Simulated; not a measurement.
These are results of DFT PBE, scalar-relativistic, plane waves, PAW, not measurements. Settings: cutoff 420 eV, Γ-centred meshes spaced at most about 0.3 Å⁻¹, and about 0.25 Å⁻¹ or finer for metals (2π included), Gaussian smearing. Spin is collinear in cells that carry moments; the others ran without spin or lost their moments.

Temperature and zero-point effects are left out.

Question: Order these relaxed structures of KCoF3 by energy, lowest first, with the energy over the lowest of them.
1.
(opposed moments near 2.5 μB)
Space group P4/mmm (No. 123). a = 4.159 Å, b = 4.159 Å, c = 3.996 Å, α = 90.00°, β = 90.00°, γ = 90.00°
```tsv
atom	site	symmetry	x	y	z
K	1d	4/mmm	0.5000	0.5000	0.5000
Co	1a	4/mmm	0.0000	0.0000	0.0000
F	1b	4/mmm	0.0000	0.0000	0.5000
F	2f	mmm.	0.0000	0.5000	0.0000
```

2.
(parallel moments up to 2.5 μB)
Space group P3m1 (No. 156). a = 3.598 Å, b = 3.598 Å, c = 6.457 Å, α = 90.00°, β = 90.00°, γ = 120.00°
```
atom  site  symmetry       x       y       z
   K    1a       3m. 0.0000  0.0000  0.2131
  Co    1c       3m. 0.6667  0.3333  0.7363
   F    1b       3m. 0.3333  0.6667  0.9341
   F    1c       3m. 0.6667  0.3333  0.4280
   F    1a       3m. 0.0000  0.0000  0.6885
```

3.
(no moments)
Space group Pm-3m (No. 221). a = 4.008 Å, b = 4.008 Å, c = 4.008 Å, α = 90.00°, β = 90.00°, γ = 90.00°
| atom | site | symmetry | x | y | z |
| --- | --- | --- | --- | --- | --- |
| K | 1b | m-3m | 0.5000 | 0.5000 | 0.5000 |
| Co | 1a | m-3m | 0.0000 | 0.0000 | 0.0000 |
| F | 3d | 4/mm.m | 0.5000 | 0.0000 | 0.0000 |

Answer: 1 (0 meV/atom), 3 (164 meV/atom), 2 (187 meV/atom). Forms: cell 1 P4/mmm; cell 3 cubic perovskite type, Pm-3m; cell 2 P3m1. Counting F atoms around Co and K (those within 1.25 times the shortest such distance or 1.15 times the sum of covalent radii; a plus sign parts nearer from farther groups): cell 1 has K 12, Co 6; cell 3 has K 12, Co 6; cell 2 has K 3+3+1, Co 4+3. All come from invented guesses.

The k mesh leaves some 4 meV/atom of noise in the energy of each metallic cell. In such compounds of Co a zero gap at this level may well be an artefact, since no Hubbard U is applied. In Pm-3m an odd number of electrons in the primitive cell allows no gap without spin; a larger cell or a magnetic state could open one. The magnetic state reached may not be the lowest. Cells relaxed within their symmetry can be saddle points. Some candidate types were left out of the draw beforehand, so a known form may be missing.
